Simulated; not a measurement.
Computed with DFT PBE, scalar-relativistic, plane waves, PAW. Cutoff 420 eV, Γ-centred meshes of about 0.25 Å⁻¹ or finer for metals and 0.3 Å⁻¹ for insulators (2π included), Gaussian smearing. No spin polarisation.

These are static total energies at zero pressure.

Compare these two cells of AlCu6, each relaxed at this level.

A.

Space group Fm-3m (No. 225). a = 7.221 Å, b = 7.221 Å, c = 7.221 Å, α = 90.00°, β = 90.00°, γ = 90.00°
| atom | site | symmetry | x | y | z |
| --- | --- | --- | --- | --- | --- |
| Al | 4b | m-3m | 0.5000 | 0.0000 | 0.0000 |
| Cu | 24d | m.mm | 0.0000 | 0.7500 | 0.7500 |

B.

Space group P6_3/m (No. 176). a = 6.845 Å, b = 6.845 Å, c = 4.233 Å, α = 90.00°, β = 90.00°, γ = 120.00°
```csv
atom,site,symmetry,x,y,z
Al,2c,-6..,0.6667,0.3333,0.7500
Cu,6h,m..,0.3795,0.4747,0.7500
Cu,6h,m..,0.9536,0.1903,0.7500
```

Task: Which would you expect to be lower, and how large is the difference?

Result: B is lower, by 117 meV/atom. A has space group Fm-3m (No. 225), 13.4 Å³/atom and no gap on its mesh; B has Al and Cu ordered on hcp sites, space group P6_3/m (No. 176), 12.3 Å³/atom and no gap. Counting all near atoms (those within 1.25 times the shortest distance at each site), A has Al 12, Cu 10 and B has Al 12, Cu 12. The denser one is the lower, and pressure would at first widen the difference. In A, around Al lie 12 Cu at 2.55 Å; Cu has 2 Al at 2.55 Å and 8 Cu at 2.55 Å. In B, around Al lie 12 Cu at 2.59–2.60 Å; Cu on its first site has 9 Cu at 2.57–2.60 Å and 3 Al at 2.59 Å; Cu on its second site has 11 Cu at 2.57–2.60 Å and 1 Al at 2.60 Å. Both come from trial cells of a structure search.

Cells relaxed within their symmetry can be saddle points.

Wall times, where recorded: PBE cell relaxation (2 runs, 7 to 14 atoms), 15 s to 2.2 min each on one thread; PBE phonon run, 23 min on 3 threads. They ran on Intel Xeon 6975P-C (Granite Rapids). Launch command of the longest: `dft run input.yaml --threads 3 --pin off --max-ram 7680MiB --backend cpu --events-out ev --progress --plain --runs-dir out`. Each time covers all that its run computed. The hosts were shared, so the times are rough. The program was a development build.
